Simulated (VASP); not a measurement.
# W8C5 in VASP: relaxation of the atoms with PBE

Aim: the relaxation of the atoms of W8C5 with PBE.

All numbers are computed with VASP 6.6.1; they aren't measurements. Logs are shortened: lines on timing, memory, paths and dates and some standing lists are left out, and cuts for length are marked.

**1. Starting point**

The cell holds a slab with vacuum, 13 atoms: a = 2.997 Å, b = 2.997 Å, c = 32.720 Å, α = 90.00°, β = 90.00°, γ = 120.00°.

The cell was built by a generator and needn't be a form met in nature.

**2. Relaxation of the atoms, PBE**

Input file INCAR:

```
ALGO = Normal
EDIFF = 1E-6
EDIFFG = -0.02
ENCUT = 520
GGA = PE
IBRION = 2
ISIF = 2
ISMEAR = 1
KPAR = 4
LASPH = T
LCHARG = F
LREAL = F
LWAVE = F
NELM = 80
NSW = 40
PREC = Accurate
SIGMA = 0.1
```

Input file KPOINTS:

```
k-points
0
Gamma
  17 17 1
```

Input file POSCAR:

```
W8C5
1.0
    2.9970000000      0.0000000000      0.0000000000
   -1.4985000000      2.5954781351      0.0000000000
    0.0000000000      0.0000000000     32.7200000000
C W
5 8
Direct
    0.0000000000      0.0000000000      0.2139364303
    0.0000000000      0.0000000000      0.3557457213
    0.0000000000      0.0000000000      0.5000000000
    0.0000000000      0.0000000000      0.6442542787
    0.0000000000      0.0000000000      0.7860635697
    0.3333333333      0.6666666667      0.2475550122
    0.6666666667      0.3333333333      0.3196821516
    0.3333333333      0.6666666667      0.3918092910
    0.6666666667      0.3333333333      0.4639364303
    0.3333333333      0.6666666667      0.5360635697
    0.6666666667      0.3333333333      0.6081907090
    0.3333333333      0.6666666667      0.6803178484
    0.6666666667      0.3333333333      0.7524449878
```

Potentials or basis: VASP PAW PBE potentials, release 64 (C, W_sv).

Started as:

```console
cat potpaw_PBE.64/C/POTCAR potpaw_PBE.64/W_sv/POTCAR > POTCAR
mpirun -np 4 vasp_std > vasp.out
```

OUTCAR:

```text
EDIFF = 1E-6
   EDIFFG = -0.02
   ENCUT = 520
   GGA = PE
   IBRION = 2
   ISIF = 2
   ISMEAR = 1
   LASPH = T
   LREAL = F
   NELM = 80
   NSW = 40
   PREC = Accurate

 ion  position               nearest neighbor table
   1  0.000  0.000  0.214-   6 2.05   6 2.05   6 2.05
   2  0.000  0.000  0.356-   8 2.09   7 2.09   8 2.09   7 2.09   8 2.09   7 2.09
   3  0.000  0.000  0.500-   9 2.09  10 2.09  10 2.09   9 2.09   9 2.09  10 2.09
   4  0.000  0.000  0.644-  11 2.09  12 2.09  11 2.09  12 2.09  11 2.09  12 2.09
   5  0.000  0.000  0.786-  13 2.05  13 2.05  13 2.05
   6  0.333  0.667  0.248-   1 2.05   1 2.05   1 2.05   7 2.93   7 2.93   7 2.93
   7  0.667  0.333  0.320-   2 2.09   2 2.09   2 2.09   6 2.93   8 2.93   6 2.93   8 2.93   6 2.93
                             8 2.93
   8  0.333  0.667  0.392-   2 2.09   2 2.09   2 2.09   9 2.93   9 2.93   9 2.93   7 2.93   7 2.93
                             7 2.93
   9  0.667  0.333  0.464-   3 2.09   3 2.09   3 2.09   8 2.93   8 2.93   8 2.93  10 2.93  10 2.93
                            10 2.93
  10  0.333  0.667  0.536-   3 2.09   3 2.09   3 2.09  11 2.93  11 2.93  11 2.93   9 2.93   9 2.93
                             9 2.93
  11  0.667  0.333  0.608-   4 2.09   4 2.09   4 2.09  10 2.93  10 2.93  10 2.93  12 2.93  12 2.93
                            12 2.93
  12  0.333  0.667  0.680-   4 2.09   4 2.09   4 2.09  13 2.93  11 2.93  13 2.93  11 2.93  13 2.93
                            11 2.93
  13  0.667  0.333  0.752-   5 2.05   5 2.05   5 2.05  12 2.93  12 2.93  12 2.93

  LATTYP: Found a hexagonal cell.
 ALAT       =     2.9970000000
 C/A-ratio  =    10.9175842509

  Lattice vectors:

 A1 = (   2.9970000000,   0.0000000000,   0.0000000000)
 A2 = (  -1.4985000000,   2.5954781351,   0.0000000000)
 A3 = (   0.0000000000,   0.0000000000,  32.7200000000)

Analysis of symmetry for initial positions (statically):
=====================================================================
 Subroutine PRICEL returns:
 Original cell was already a primitive cell.

 Routine SETGRP: Setting up the symmetry group for a
 hexagonal supercell.

 Subroutine GETGRP returns: Found 12 space group operations
 (whereof 12 operations were pure point group operations)
 out of a pool of 24 trial point group operations.

The static configuration has the point symmetry D_3d.

Analysis of symmetry for dynamics (positions and initial velocities):
=====================================================================
 Subroutine PRICEL returns:
 Original cell was already a primitive cell.

 Routine SETGRP: Setting up the symmetry group for a
 hexagonal supercell.

 Subroutine GETGRP returns: Found 12 space group operations
 (whereof 12 operations were pure point group operations)
 out of a pool of 24 trial point group operations.

The dynamic configuration has the point symmetry D_3d.

 Subroutine INISYM returns: Found 12 space group operations
 (whereof 12 operations are pure point group operations),
 and found     1 'primitive' translations

----------------------------------------------------------------------------------------

                                     Primitive cell

  volume of cell :     254.5174

  direct lattice vectors                    reciprocal lattice vectors
     2.997000000  0.000000000  0.000000000     0.333667000  0.192642732  0.000000000
    -1.498500000  2.595478135  0.000000000     0.000000000  0.385285465  0.000000000
     0.000000000  0.000000000 32.720000000     0.000000000  0.000000000  0.030562347

  length of vectors
     2.997000000  2.997000000 32.720000000     0.385285465  0.385285465  0.030562347

  position of ions in fractional coordinates (direct lattice)
     0.000000000  0.000000000  0.213936430
     0.000000000  0.000000000  0.355745721
     0.000000000  0.000000000  0.500000000
     0.000000000  0.000000000  0.644254279
     0.000000000  0.000000000  0.786063570
     0.333333333  0.666666667  0.247555012
     0.666666667  0.333333333  0.319682152
     0.333333333  0.666666667  0.391809291
     0.666666667  0.333333333  0.463936430
     0.333333333  0.666666667  0.536063570
     0.666666667  0.333333333  0.608190709
     0.333333333  0.666666667  0.680317848
     0.666666667  0.333333333  0.752444988

  ion indices of the primitive-cell ions
   primitive index   ion index
                 1           1
                 2           2
                 3           3
                 4           4
                 5           5
                 6           6
                 7           7
                 8           8
                 9           9
                10          10
                11          11
                12          12
                13          13

----------------------------------------------------------------------------------------

 KPOINTS: k-points

Automatic generation of k-mesh.
 Grid dimensions read from file:
 generate k-points for:   17   17    1

 Generating k-lattice:

  Cartesian coordinates                     Fractional coordinates (reciprocal lattice)
     0.019627471  0.011331925  0.000000000     0.058823529 -0.000000000  0.000000000
     0.000000000  0.022663851  0.000000000     0.000000000  0.058823529  0.000000000
     0.000000000  0.000000000  0.030562347     0.000000000  0.000000000  1.000000000

  Length of vectors
     0.022663851  0.022663851  0.030562347

  Shift w.r.t. Gamma in fractional coordinates (k-lattice)
     0.000000000  0.000000000  0.000000000

 Subroutine IBZKPT returns following result:
 ===========================================

 Found     33 irreducible k-points:

 Following reciprocal coordinates:
            Coordinates               Weight
  0.000000  0.000000  0.000000      1.000000
  0.058824 -0.000000  0.000000      6.000000
  0.117647  0.000000  0.000000      6.000000
  0.176471  0.000000  0.000000      6.000000
  0.235294  0.000000  0.000000      6.000000
  0.294118  0.000000  0.000000      6.000000
[... 16 lines left out ...]
  0.411765  0.117647  0.000000     12.000000
  0.176471  0.176471  0.000000      6.000000
 [... further k-points ...]
   k-points           NKPTS =     33   k-points in BZ     NKDIM =     33   number of bands    NBANDS=     79
   number of dos      NEDOS =    301   number of ions     NIONS =     13
   total plane-waves  NPLWV = 144000
   dimension x,y,z NGX =    24 NGY =   24 NGZ =  250
   dimension x,y,z NGXF=    48 NGYF=   48 NGZF=  500
   ions per type =               5   8
   NGX,Y,Z   is equivalent  to a cutoff of  13.31, 13.31, 12.70 a.u.
   NGXF,Y,Z  is equivalent  to a cutoff of  26.63, 26.63, 25.40 a.u.
 SYSTEM =  unknown system
   PREC   = accura    normal or accurate (medium, high low for compatibility)
   ISTART =      0    job   : 0-new  1-cont  2-samecut
   ICHARG =      2    charge: 1-file 2-atom 10-const
   ISPIN  =      1    spin polarized calculation?
   LNONCOLLINEAR =      F non collinear calculations
   LSORBIT =      F    spin-orbit coupling
   LASPH  =      T    aspherical Exc in radial PAW
   ENCUT  =  520.0 eV  38.22 Ry    6.18 a.u.   5.57  5.57 60.84*2*pi/ulx,y,z
   NELM   =     80;   NELMIN=  2; NELMDL= -5     # of ELM steps
   EDIFF  = 0.1E-05   stopping-criterion for ELM
   LREAL  =      F    real-space projection
   EDIFFG = -.2E-01   stopping-criterion for IOM
   NSW    =     40    number of steps for IOM
   IBRION =      2    ionic relax: 0-MD 1-quasi-New 2-CG
   NFREE  =      1    steps in history (QN), initial steepest desc. (CG)
   ISIF   =      2    stress and relaxation
   ISYM   =      2    0-nonsym 1-usesym 2-fastsym
   POTIM  = 0.5000    time-step for ionic-motion
   TEBEG  =    0.0;   TEEND  =   0.0 temperature during run
   PSTRESS=    0.0 pullay stress
   NELECT =     132.0000    total number of electrons
   NUPDOWN=      -1.0000    fix difference up-down
   EMIN   =  10.00;   EMAX   =-10.00  energy-range for DOS
   EFERMI =   0.00;   METHOD = LEGACY
   ISMEAR =     1;   SIGMA  =   0.10  broadening in eV -4-tet -1-fermi 0-gaus
   EFERMI_NEDOS =   21; number of points for ismear=-14 and -15
   IALGO  =     38    algorithm
   IMIX   =      4    mixing-type and parameters
     AMIX     =   0.40;   BMIX     =  1.00
     AMIX_MAG =   1.60;   BMIX_MAG =  1.00
  volume/ion in A,a.u.               =      19.58       132.12
  Fermi-wavevector in a.u.,A,eV,Ry     =   1.315307  2.485569 23.538507  1.730031
  Thomas-Fermi vector in A             =   2.445498
   LORBIT       =      0    0 simple, 1 ext, 2 COOP (PROOUT), +10 PAW based schemes
   GGA     = PE    functional components
   LHFCALC =     F    Hartree Fock is set to
   AEXX    =    0.0000 exact exchange contribution
   IVDW    =     0    specifies the selected vdW correction
   LEPSILON=     F    determine dielectric tensor
   LRPA    =     F    only Hartree local field effects (RPA)
 conjugate gradient relaxation of ions
 non-spin polarized calculation
 Methfessel and Paxton  Order N= 1 SIGMA  =   0.10
  energy-cutoff  :      520.00
  volume of cell :      254.52
 maximum number of plane-waves:      6961
 NGX is ok and might be reduce to    24
   NGX = 11   NGY = 11   NGZ =121

--------------------------------------- Ionic step        1  -------------------------------------------

 number of electron     131.9999993 magnetization

 Free energy of the ion-electron system (eV)
  ---------------------------------------------------
  ext. energy  EPLUGINS =         0.00000000
  ---------------------------------------------------
  free energy    TOTEN  =      -144.88508551 eV

  energy without entropy =     -144.88839436  energy(sigma->0) =     -144.88618846

------------------------ aborting loop because EDIFF is reached ----------------------------------------

  FORCE on cell =-STRESS in cart. coord.  units (eV):
  Direction    XX          YY          ZZ          XY          YZ          ZX
  --------------------------------------------------------------------------------------
  -------------------------------------------------------------------------------------
  Total       12.5265837     12.5265837      3.3368692     -0.0000000      0.0000000     -0.0000000
  in kB       78.8543787     78.8543787     21.0054678     -0.0000000      0.0000000     -0.0000000
  external PRESSURE =      59.5714084 kB  Pullay stress =       0.0000000 kB
[... 122 lines left out ...]
  FREE ENERGIE OF THE ION-ELECTRON SYSTEM (eV)
  ---------------------------------------------------
  free  energy   TOTEN  =      -145.1961581091 eV

  energy  without entropy=     -145.1988653936  energy(sigma->0) =     -145.19706054

[... ionic steps 4 to 12 ...]

--------------------------------------- Ionic step       13  -------------------------------------------

 number of electron     131.9999984 magnetization

------------------------ aborting loop because EDIFF is reached ----------------------------------------

  FORCE on cell =-STRESS in cart. coord.  units (eV):
  Direction    XX          YY          ZZ          XY          YZ          ZX
  --------------------------------------------------------------------------------------
  -------------------------------------------------------------------------------------
  Total       10.3252403     10.3252403     -0.3627545      0.0000000     -0.0000000      0.0000000
  in kB       64.9970040     64.9970040     -2.2835259      0.0000000     -0.0000000      0.0000000
  external PRESSURE =      42.5701607 kB  Pullay stress =       0.0000000 kB
[... 79 lines left out ...]
  energy  without entropy=     -145.2250951706  energy(sigma->0) =     -145.22345785

--------------------------------------- Ionic step       15  -------------------------------------------

 number of electron     131.9999984 magnetization

 Free energy of the ion-electron system (eV)
  ---------------------------------------------------
  ext. energy  EPLUGINS =         0.00000000
  ---------------------------------------------------
  free energy    TOTEN  =      -145.22283188 eV

  energy without entropy =     -145.22534015  energy(sigma->0) =     -145.22366797

 E-fermi :   4.5122     XC(G=0):  -8.8518

 val. band max:        4.5097727785   @ k =   0.3529   0.0000   0.0000
 cond. band min:       4.5277789936   @ k =   0.2353   0.2353   0.0000
 fundamental gap:      0.0180062152
 Fermi energy:         4.5122492914

 k-point     1 :       0.0000    0.0000    0.0000
  band No.  band energies     occupation
      1     -70.2524      2.00000
      2     -70.2260      2.00000
      3     -70.1740      2.00000
      4     -70.1702      2.00000
      5     -70.0040      2.00000
      6     -70.0040      2.00000
[... 1933 lines left out ...]
     77       6.6404      0.00000
     78       7.2364      0.00000

 [... further k-points ...]

 [bands above 78 left out]

------------------------ aborting loop because EDIFF is reached ----------------------------------------

  FORCE on cell =-STRESS in cart. coord.  units (eV):
  Direction    XX          YY          ZZ          XY          YZ          ZX
  --------------------------------------------------------------------------------------
  -------------------------------------------------------------------------------------
  Total       10.3257295     10.3257295     -0.3125266      0.0000000      0.0000000     -0.0000000
  in kB       65.0000837     65.0000837     -1.9673435      0.0000000      0.0000000     -0.0000000
  external PRESSURE =      42.6776079 kB  Pullay stress =       0.0000000 kB
[... 28 lines left out ...]
  FREE ENERGIE OF THE ION-ELECTRON SYSTEM (eV)
  ---------------------------------------------------
  free  energy   TOTEN  =      -145.2228318807 eV

  energy  without entropy=     -145.2253401461  energy(sigma->0) =     -145.22366797

 reached required accuracy - stopping structural energy minimisation
```

Wall time 52 min (4 MPI ranks of Intel Xeon Platinum 8488C (Sapphire Rapids), shared host); peak memory 0.76 GiB.

What came out:

```
Free energy                  : -145.2228 eV
Energy gained by relaxing    : 26.0 meV/atom
Ionic steps                  : 15
Largest force after relaxing : 0.020 eV/Å
Band gap on the k mesh       : none (metal or under the smearing width)
```

Forces on the atoms (eV/Å):
```
C    0.000  0.000  0.020
C    0.000  0.000  0.015
C    0.000  0.000  0.000
C    0.000  0.000 -0.015
C    0.000  0.000 -0.020
W    0.000  0.000 -0.011
W    0.000  0.000 -0.016
W    0.000  0.000  0.009
W    0.000  0.000 -0.006
W    0.000  0.000  0.006
W    0.000  0.000 -0.009
W    0.000  0.000  0.016
W    0.000  0.000  0.011
```

Step by step:
```tsv
step	energy change (eV)	largest force (eV/Å)	pressure (GPa)
1	0.0000	1.9133	5.96
2	-0.2244	1.1694	7.12
3	-0.3111	0.2891	6.51
4	-0.3159	0.1545	6.11
5	-0.3159	0.1342	6.15
6	-0.3183	0.0865	6.10
7	-0.3218	0.1986	5.96
8	-0.3231	0.1828	5.89
9	-0.3266	0.1546	5.68
10	-0.3318	0.1260	5.28
11	-0.3351	0.1902	4.48
12	-0.3372	0.0834	4.34
13	-0.3375	0.0456	4.26
14	-0.3376	0.0463	4.25
15	-0.3377	0.0197	4.27
```

Final structure:
```cif
data_structure
_symmetry_space_group_name_H-M 'P 1'
_symmetry_Int_Tables_number 1
_cell_length_a 2.9970
_cell_length_b 2.9970
_cell_length_c 32.7200
_cell_angle_alpha 90.000
_cell_angle_beta 90.000
_cell_angle_gamma 120.000
_cell_volume 254.52
loop_
_atom_site_label
_atom_site_type_symbol
_atom_site_fract_x
_atom_site_fract_y
_atom_site_fract_z
_atom_site_occupancy
C1 C 0.00000 0.00000 0.21272 1
C2 C 0.00000 0.00000 0.35388 1
C3 C 0.00000 0.00000 0.50000 1
C4 C 0.00000 0.00000 0.64612 1
C5 C 0.00000 0.00000 0.78728 1
W1 W 0.33333 0.66667 0.24309 1
W2 W 0.66667 0.33333 0.31655 1
W3 W 0.33333 0.66667 0.39176 1
W4 W 0.66667 0.33333 0.46249 1
W5 W 0.33333 0.66667 0.53751 1
W6 W 0.66667 0.33333 0.60824 1
W7 W 0.33333 0.66667 0.68345 1
W8 W 0.66667 0.33333 0.75691 1
```

Levels at points of the mesh, in eV from the Fermi level:
```tsv
k point	band 61	band 62	band 63	band 64	band 65	band 66	band 67	band 68	band 69	band 70
(0.00, 0.00, 0.00)	-1.94	-1.66	-1.66	-1.40	-1.40	-0.53	-0.53	0.07	0.07	0.70
```

Spin-orbit coupling is left out, which matters for the levels of W.
